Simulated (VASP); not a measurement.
Runs of VASP 6.6.1 on Hf3Te. The structure is cubic, space group Pm-3m (No. 221). Conventional cell: a = 5.303 Å, b = 5.303 Å, c = 5.303 Å, α = 90.00°, β = 90.00°, γ = 90.00°. Hf (site symmetry 4/mmm) is surrounded by 2 Te at 2.65 Å. Around Te (site symmetry m-3m) lie 6 Hf at 2.65 Å. The cell was built by a generator and needn't be a form met in nature.

```tsv
task	cell	k mesh	cutoff (eV)	gap on the mesh (eV)	pressure (GPa)
single point	Pm-3m, 37.29 Å³/atom	4 × 4 × 4	520	none	-0.1
single point	Pm-3m, 28.92 Å³/atom	4 × 4 × 4	520	none	26.3
relaxation of cell and atoms	relaxed	4 × 4 × 4	600	none	0.0
single point	Pm-3m, 37.29 Å³/atom	10 × 10 × 10	520	none	(a)
```

Alike in all rows: level PBE; potentials or basis VASP PAW PBE potentials, release 64 (Hf_pv, Te); no spin polarisation; smearing gaussian 0.1 eV.

Q: Estimate the missing entries.

A: (a) -0.2.

Caveats: so large a pressure means that the cell lies far from this level's equilibrium, or that cutoff or potentials fall short (some runs); the volume moved by over 15 % at a fixed basis, so the end points are rough (some runs).

A k mesh can miss the band edges, and the runs leave out spin-orbit coupling on Hf, Te.

A gap of «none» marks a metal or a gap under the smearing width.

Wall time of the runs with 4 atoms in the input: PBE single point (3 runs), 30 s to 6.5 min each; PBE cell relaxation, 5.7 min. They ran on one MPI rank of Intel Xeon Platinum 8259CL (Skylake/Cascade Lake). Launch command: `mpirun -np 1 vasp_std > vasp.out`. The times give a sense of scale, and aren't a controlled comparison. The hosts were shared with other jobs, which can slow a run.
